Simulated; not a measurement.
# Al started on a Sn site in cubic perovskite SrSnO3, 40 atoms, charge −1

All numbers come from an electronic-structure code (PAW, plane waves, no spin–orbit coupling) at the single k point (¼, ¼, ¼) without its symmetry partners. The atoms were relaxed with PBEsol in a fixed cell; other functionals are single points on those atoms unless said otherwise. The valence top and gap of the host come from its small cell on a dense mesh, with the band extrema sought between the mesh points, lined up by the mean potential, HSE06 (atoms relaxed with HSE06) gap 3.17 eV. The charge correction uses an assumed dielectric constant of 17.

Cell: a = 8.117 Å, b = 8.117 Å, c = 8.117 Å, α = 90.00°, β = 90.00°, γ = 90.00°.

Nearest atoms after relaxation, from the placed atom (for vacancies from the middle of the vacant sites): O at 1.99 Å, O at 1.99 Å, O at 1.99 Å, O at 1.99 Å, O at 2.00 Å, O at 2.00 Å, Sr at 3.29 Å, Sr at 3.29 Å.

Chemical potentials μ are those of reference phases of the elements at zero temperature by the same functional (the usual solids, diamond for C, grey Sn, and the molecules H2, N2, O2, F2, Cl2, Br2 and S8).

```csv
functional,E(defect) − E(host) − Σ nμ + q·E_VBM (eV),monopole (eV),alignment (eV),formation energy at E_F = VBM (eV),moment (μB),"wall time, shared host"
HSE06 (atoms relaxed with HSE06),-2.16,0.15,-0.13,-2.14,0 (no spin),11 s on NVIDIA GB200 (relaxation)
```

**Question.** How does the monopole term follow by hand for this cubic cell?

**Answer.** q²·α·e²/(4πε₀)/(2εL) with the Madelung constant α = 2.837 and e²/4πε₀ = 14.40 eV·Å: 1 × 2.837 × 14.40 / (2 × 17 × 8.117) = 0.15 eV.

All elements are taken at their own reference at once; growth conditions shift these energies, within the limits that competing phases set.

The ideal cubic host may itself distort, and that gain is in these energies.

One k point and a cell of this size can leave errors of several tenths of an eV in such numbers.
